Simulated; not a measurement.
## Is this InGa5As6 stable against decomposition?

Theory: DFT PBE, scalar-relativistic, plane waves, PAW. Settings: cutoff 420 eV, Γ-centred meshes spaced at most about 0.3 Å⁻¹, and about 0.25 Å⁻¹ or finer for metals (2π included), Gaussian smearing. No spin polarisation.

Formation energies are uncorrected and refer to the elements' standard structures at the same level.

All energies are static (0 K, no zero-point motion). For metals, differences of a few meV/atom aren't resolved. The reference form of As is held partly by dispersion forces, which this level lacks.

The competitors are the elements and 9 reference phases of this chemical system (from databases or known types, among them Ga3As, GaAs, In2GaAs3, In3As, In3Ga, InAs, InGa, InGa3), relaxed at the same level; other known phases may be missing.

The candidate was reached from: In and Ga ordered on zinc blende sites.

```
In Ga As
1.0
     4.10979    0.00000    0.00000
     0.00000    4.10979    0.00000
     0.00000    0.00000   17.51174
In Ga As
1 5 6
Direct
  0.50000 0.50000 0.50000
  0.00000 0.00000 0.00000
  0.50000 0.50000 0.16245
  0.00000 0.00000 0.32499
  0.00000 0.00000 0.67501
  0.50000 0.50000 0.83755
  0.50000 0.00000 0.24366
  0.00000 0.50000 0.40556
  0.50000 0.00000 0.59444
  0.00000 0.50000 0.75634
  0.50000 0.00000 0.91879
  0.00000 0.50000 0.08121
```

The lowest competing mixture at this composition:

```csv
phase,space group,source,share of atoms,ΔE_f (eV/atom)
GaAs,F-43m (No. 216),COD,0.8333,-0.352
InAs,F-43m (No. 216),COD,0.1667,-0.244
```

Question: What are the hull's energy here, the candidate's formation energy and its margin?

Answer: The hull lies at -0.334 eV/atom, the weighted sum of the last column. The candidate has -0.323 eV/atom, which is 11 meV/atom above it. The candidate matches no cell in the subsets of the Crystallography Open Database and the Materials Project at hand. That margin is within the range where metastable phases are often made. Whether it is a true minimum wasn't tested by phonons.
